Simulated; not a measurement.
The cell below belongs to a search over invented structures; it isn't taken from experiment.

Input and command of a plane-wave DFT calculation:

```yaml
crystal:
  lattice:
    - [3.623051181, 0.0, 0.0]
    - [0.0, 3.623051181, 0.0]
    - [0.0, 0.0, 11.1736996985]
  atoms:
    - { symbol: Fe, position: [0.5, 0.5, 0.1466120177], spin: 4.0 }
    - { symbol: Cu, position: [0.0, 0.0, 0.0124899368] }
    - { symbol: Cu, position: [0.5, 0.5, 0.5623932653] }
    - { symbol: Te, position: [0.0, 0.0, 0.6171448115] }
    - { symbol: Te, position: [0.0, 0.0, 0.2430529877] }
    - { symbol: Te, position: [0.5, 0.5, 0.9183089511] }
basis:
  ecutwfc: 420
kpoints:
  mp_grid: { grid: [6, 6, 2] }
hamiltonian:
  xc: pbe
scf:
  occupations: { method: gaussian, width: 0.1 }
  lower_state_search: "off"
output:
  forces: true
  stress: true
  eigenvalues: true
  populations: true
magnetization:
  spin_polarized: true
relax:
  adjacent_minimum: "off"
  f_tol: 0.04
  max_steps: 70
  cell: { stress_tol: 0.4 }
```

```bash
dft run input.yaml --threads 1 --pin off --max-ram 2560MiB --backend cpu --events-out ev --progress --plain --runs-dir out
```

Processor: Arm Neoverse V1, 1 thread, on a host shared with other jobs.

Question: Estimate time, memory and problem size.

Answer: About 8.1 min, peak memory 0.59 GiB. It solves 64 bands at 20 k points (after reduction by symmetry) with about 2983 plane waves (on the last cell), in 115 SCF iterations over 6 ionic steps.
